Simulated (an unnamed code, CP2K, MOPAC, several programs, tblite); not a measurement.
## Many methods on one cell: CaZn₂Sb₂ (CaAl2Si2 type)

CaZn₂Sb₂ (CaAl2Si2 type), relaxed with r2SCAN in the unnamed code, was computed with several methods. It is trigonal, P-3m1 (No. 164); conventional cell a = 4.441 Å, c = 7.460 Å, 25.48 Å³ an atom. Ca has 6 Sb at 3.21 Å; Zn has 4 Sb at 2.69–2.79 Å; Sb has 4 Zn at 2.69–2.79 Å and 3 Ca at 3.21 Å. The calculation is spin-unpolarised, and the structure need not be a phase that has been made.

```yaml
crystal:
  lattice:
    - [4.44097, 0.00000, 0.00000]
    - [-2.22049, 3.84599, 0.00000]
    - [0.00000, 0.00000, 7.45985]
  atoms:
    - { symbol: Ca, position: [0.00000, 0.00000, 0.00000] }
    - { symbol: Zn, position: [0.33333, 0.66667, 0.63207] }
    - { symbol: Zn, position: [0.66667, 0.33333, 0.36793] }
    - { symbol: Sb, position: [0.33333, 0.66667, 0.25856] }
    - { symbol: Sb, position: [0.66667, 0.33333, 0.74144] }
```

Gaps and times are for a single point on this cell; volume and bulk modulus come from each method's own relaxation or energy curve at fixed shape, which is too stiff where a cell has free coordinates or axes. Times are rough, from shared hosts (Intel Xeon 6975P-C), and each method has its own mesh and cell size. A double dagger marks a value from a curve with shape and coordinates held. PM7 (MOPAC): levels, charges or heat of formation failed a check of plausibility, so no values are given. A star marks a curve whose lowest point is an end point. PM7 (MOPAC), GFN1-xTB (tblite), GFN2-xTB (tblite) treat a cluster of cells at its zone centre, which samples few k points: where these miss a band edge, the gap comes out too large for that reason alone. Gaps from k meshes are read at a limited set of points (mesh, symmetry points, PBE's band edges), so each method's own least gap may be somewhat smaller. xTB and the PM methods were fitted mostly to molecules, and can miss a solid's gap by electronvolts. Minimal bases can be far off for gaps. d marks a direct gap, i an indirect one (no mark: not told apart), a dash a value that wasn't computed or didn't pass its checks.

| method | kind | gap (eV) | own volume (Å³/atom) | bulk modulus (GPa) | atoms computed | processor time |
| --- | --- | --- | --- | --- | --- | --- |
| light PBE (260 eV and a coarse mesh) | light plane-wave | overlap 0.16 | – | – | 5 | 1.9 s |
| PBE | semilocal | overlap 0.19 | 26.12 | 47‡ | 5 | 6.5 s |
| GFN1-xTB (tblite) | tight binding | 0.45 | 26.72‡ | 42‡ | 90 | – |
| r2SCAN | semilocal | 0.14 d | 25.48 | 54‡ | 5 | 11 s |
| PBE/SZV (CP2K) | small basis | 0.60 i | 27.83*‡ | 47*‡ | 5 | – |
| GFN2-xTB (tblite) | tight binding | 4.73 | – | – | 90 | – |
| PBE/DZVP (CP2K) | small basis | overlap 0.13 | 26.62‡ | 46‡ | 5 | – |
| PM7 (MOPAC) | semi-empirical | – | – | – | 90 | – |

Against r2SCAN (0.14 eV) and with closed or daggered gaps left aside, the nearest gap at the points sampled is that of GFN1-xTB (tblite) (+0.31 eV) and the farthest that of GFN2-xTB (tblite) (+4.59 eV). r2SCAN is only a yardstick of convenience: semilocal gaps usually lie below measured ones, which GLLB-SC and hybrids aim to mend.

Volumes against r2SCAN's: PBE +2.5 %.

With PBE the bands overlap or touch, or nearly. Semilocal functionals can close a real gap, so this doesn't show a metal; small gaps of other methods may in turn close between the points read or with spin-orbit coupling, and the solid may be a semimetal.

No spin-orbit coupling is included; it can move band edges with weight on the heavy atoms by tenths of an eV.
